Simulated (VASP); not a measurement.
# MoTe₂: band structure

MoTe₂, P6_3/mmc (no. 194), 6 atoms in the cell. RevPBE; PAW potentials Te, Mo_sv (PBE set).

What the run is for: bands; k points a path segment: 32; Route: KPOINTS_OPT.

## Input

INCAR:
```
SYSTEM = Te2Mo
GGA = RE ; ISMEAR = 0
SIGMA = 0.03 ; LWAVE = .False.
LCHARG = .False. ; NBANDS = 52
PREC = Accurate ; LASPH = .True.
LREAL = .False. ; ALGO = Normal
EDIFF = 1E-7 ; NELM = 120
GGA_COMPAT = .False. ; ENCUT = 490
EFERMI = MIDGAP ; LMAXMIX = 6
```

KPOINTS:
```
Automatic mesh
0
Gamma
  9 9 2
  0 0 0
```

KPOINTS_OPT:
```
path GMKGALHA,LM,KH
32
line-mode
reciprocal
 0.0000000000  0.0000000000  0.0000000000  G
 0.5000000000  0.0000000000  0.0000000000  M

 0.5000000000  0.0000000000  0.0000000000  M
 0.3333333333  0.3333333333  0.0000000000  K

 0.3333333333  0.3333333333  0.0000000000  K
 0.0000000000  0.0000000000  0.0000000000  G

 0.0000000000  0.0000000000  0.0000000000  G
 0.0000000000  0.0000000000  0.5000000000  A

 0.0000000000  0.0000000000  0.5000000000  A
 0.5000000000  0.0000000000  0.5000000000  L

 0.5000000000  0.0000000000  0.5000000000  L
 0.3333333333  0.3333333333  0.5000000000  H

 0.3333333333  0.3333333333  0.5000000000  H
 0.0000000000  0.0000000000  0.5000000000  A

 0.5000000000  0.0000000000  0.5000000000  L
 0.5000000000  0.0000000000  0.0000000000  M

 0.3333333333  0.3333333333  0.0000000000  K
 0.3333333333  0.3333333333  0.5000000000  H
```

POSCAR:
```
Te2Mo
1.0
    3.5182000000      0.0000000000      0.0000000000
   -1.7591000000      3.0468505756      0.0000000000
    0.0000000000      0.0000000000     13.9736000000
Te Mo
4 2
Direct
    0.6666666667      0.3333333333      0.3790000000
    0.3333333333      0.6666666667      0.8790000000
    0.6666666667      0.3333333333      0.1210000000
    0.3333333333      0.6666666667      0.6210000000
    0.6666666667      0.3333333333      0.7500000000
    0.3333333333      0.6666666667      0.2500000000
```

Commands:
```
cat potpaw_PBE.64/Te/POTCAR potpaw_PBE.64/Mo_sv/POTCAR > POTCAR
mpirun -np 1 vasp_std > vasp.out
```

## Result

- Smallest gap over path and mesh (eV): 0.723
- Fermi level (eV): 8.619

Limits: revPBE gaps are mostly well below measured ones; spin-orbit coupling is off, though it shifts bands of the heavy elements by a tenth of an eV or more.

VASP 6.6.1 took 707 s on 1 core (Intel Xeon 6975P-C (Granite Rapids)), a shared host.
